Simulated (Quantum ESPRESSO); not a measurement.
HRh2 under changes of volume

One of the cells (10.674 Å³/atom); the others are scaled copies at fixed shape and fractional positions:

```xyz
3
Lattice="3.6495 0.0000 0.0000 0.0000 3.6495 0.0000 0.0000 0.0000 2.4042" Properties=species:S:1:pos:R:3 pbc="T T T"
H     0.0000    0.0000    0.0000
Rh    0.0000    1.8248    1.2021
Rh    1.8248    0.0000    1.2021
```

The cell was built by a generator and needn't be a form met in nature.

```yaml
Program: Quantum ESPRESSO 7.5
Functional: PBE
Dispersion: D3(BJ)
Potentials_or_basis: PseudoDojo 0.4 SR PBEsol stringent
Cutoff: 1197 eV
Density_cutoff: 4789 eV
k_mesh: 7 × 7 × 11
Occupations: fermi-dirac, width 0.1 eV
Spin: no spin polarisation
```

```tsv
volume (Å³/atom)	energy over the lowest point (meV/atom)	pressure (GPa)
10.033	?	?
10.247	69.35	24.2
10.460	41.68	18.1
10.674	21.75	12.6
10.887	8.65	7.8
11.101	1.64	3.5
11.314	0.00	-0.3
```

Task: What does the run at 10.033 Å³/atom give?

Result: Energy over the lowest point 105.63 meV/atom; pressure 31.0 GPa.

Worked out: A Birch-Murnaghan fit of order 3 (a polynomial in V^(-2/3)) to the other rows has its minimum at 11.28 Å³/atom with B0 = V·E''(V) = 192 GPa and B' = 5.5 at fixed shape and positions, which overstates the stiffness. It gives 105.92 meV/atom at 10.033 Å³/atom, against the run's 105.63, and -dE/dV = 31.0 GPa, against 31.0.

Energies are extrapolated to zero smearing.

Caveats: the potentials were made for another functional, which shifts forces and pressure; pairwise dispersion overbinds metals, which lowers pressure and volume.

Run times: 7 timed runs behind this (PBE+D3(BJ) single point; inputs of 3 atoms) took 41 to 45 s of wall time each (median 45 s), on one thread of Intel Xeon Platinum 8375C (Ice Lake). Launch command: `OMP_NUM_THREADS=1 pw.x -in pw.in > pw.out`. The hosts were shared with other jobs, which can slow a run.
